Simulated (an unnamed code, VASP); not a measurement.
# One calculation of CsH, two programs

File INCAR:

```
SYSTEM = CsH
ALGO     = Fast           ! electronic algorithm
EDIFF    = 1E-6           ! SCF threshold, eV
ENCUT    = 520            ! plane-wave cutoff, eV
GGA      = PE             ! functional
ISIF     = 2              ! what is computed and relaxed
ISMEAR   = 0              ! smearing method
LASPH    = .TRUE.         ! aspherical terms in the spheres
LCHARG   = .FALSE.        ! write CHGCAR
LREAL    = .FALSE.        ! projectors in reciprocal space
LWAVE    = .FALSE.        ! write WAVECAR
NBANDS   = 12             ! bands
NELM     = 60             ! most SCF steps
PREC     = Accurate       ! precision mode
SIGMA    = 0.01           ! smearing width, eV
```

Contents of KPOINTS:

```
k-points
0
G
  6 6 6
  0 0 0
```

POSCAR

```
CsH
1.0
    0.0000000000      3.1892664303      3.1892664303
    3.1892664303      0.0000000000      3.1892664303
    3.1892664303      3.1892664303      0.0000000000
Cs H
1 1
Direct
    0.0000000000      0.0000000000      0.0000000000
    0.5000000000      0.5000000000      0.5000000000
```

Input for the unnamed code:

```yaml
crystal:
  lattice:
    - [0.0, 3.1892664303, 3.1892664303]
    - [3.1892664303, 0.0, 3.1892664303]
    - [3.1892664303, 3.1892664303, 0.0]
  atoms:
    - { symbol: Cs, position: [0.0, 0.0, 0.0] }
    - { symbol: H, position: [0.5, 0.5, 0.5] }
kpoints:
  mp_grid: { grid: [6, 6, 6] }
hamiltonian:
  xc: pbe
scf:
  occupations: { method: fixed }
  n_extra_bands: 4
output:
  forces: true
  stress: true
  eigenvalues: true
accuracy: high
```

Alike in both runs: task single point; functional PBE; k mesh 6 × 6 × 6; no spin polarisation.

|  | VASP | unnamed code |
| --- | --- | --- |
| version | VASP 6.6.1 | unnamed code |
| potentials or method | VASP PAW PBE potentials, release 64 (Cs_sv, H) | plane waves |
| plane-wave cutoff (eV) | 520 | 420 |
| occupations | gaussian, width 0.01 eV | fixed |
| valence electrons in the cell | 10 | 10 |

```csv
,VASP,unnamed code,unnamed code less VASP
gap on the k mesh at the Fermi level (eV),2.31,2.33,+0.018
pressure (GPa),0.3,0.3,-0.02
```

Caveats: spin-orbit coupling is left out, which moves the levels of the heavy elements. PBE gaps usually lie below the measured ones, often by a third to a half. A k mesh can miss the band edges.

Time and hardware:

|  | unnamed code | VASP |
| --- | --- | --- |
| wall time | 1.3 s | not given |
| run on | 4 threads | 1 core |
| processor | not recorded | Intel Xeon Platinum 8559C (Emerald Rapids) |
| launch command | `dft run input.yaml --threads 4 --pin off --max-ram 3686MiB --backend cpu --events-out ev --progress --plain --runs-dir out` | `mpirun -np 1 vasp_std > vasp.out` |

Each time is that of a single run on a shared host, so it is rough. A time includes anything else that the run computed. The unnamed code was a development build.
